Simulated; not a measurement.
The calculation used DFT PBE, scalar-relativistic, plane waves, PAW. Plane waves to 420 eV, an 8×8×6 mesh through Γ for the 9-atom cell and 0.10 eV Gaussian smearing; collinear spin.

Formation energies are uncorrected and count from the elements' standard states at the same level.

Q: Propose a candidate for an orthorhombic metal that holds V and 2 more elements, with a formation energy near −2.77 eV/atom, about 20 Å³ per atom and a net moment near 0.1 μB per atom, in a cell of 9 atoms.

A: Ti2VO6, space group C222 (No. 21). Around Ti lie 4 O at 1.82–1.83 Å; around V lie 4 O at 1.76 Å; O on a site of symmetry 2 has 2 Ti at 1.82 Å; O on a site of symmetry 1 has 1 V at 1.76 Å and 1 Ti at 1.83 Å.

```
Ti V O
1.0
     2.86897   -4.91571    0.00000
     2.86897    4.91571    0.00000
     0.00000    0.00000    6.27910
Ti V O
2 1 6
Direct
  0.00000 0.50000 0.16721
  0.50000 0.00000 0.83279
  0.50000 0.50000 0.50000
  0.78973 0.21027 0.00000
  0.78015 0.56995 0.33798
  0.43005 0.21985 0.66202
  0.56995 0.78015 0.66202
  0.21985 0.43005 0.33798
  0.21027 0.78973 0.00000
```

The volume per atom is 19.68 Å³. The density is 2.28 g/cm³. The formation energy is −2.77 eV/atom and the gap on the 8×8×6 mesh of the 9-atom cell is 0 eV (a metal). The net moment per atom is 0.11 μB and the moment by site is V 0.5 μB.

The structure comes from a generated guess, relaxed at this level; another structure or a mixture of phases may lie lower. Other answers may fit too; this one was computed.

In such compounds of Ti and V a zero gap at this level may well be an artefact, since no Hubbard U is applied. The magnetic state reached may not be the lowest. A later test with randomly moved atoms came back to the same energy, though modes that don't fit the test's cell weren't probed. Site moments count only spheres around the atoms; the net moment includes the space between them.

Wall times with 9 atoms in the input, where recorded: PBE single point, 17 s; PBE cell relaxation (2 runs), 2.4 to 7.4 min each. They ran on 4 threads of Arm Neoverse V2. Launch command: `dft run input.yaml --threads 4 --pin off --max-ram 8192MiB --backend cpu --events-out ev --progress --plain --runs-dir out`. This isn't a like-for-like benchmark. The hosts were shared, so the times are rough. The program was a development build.
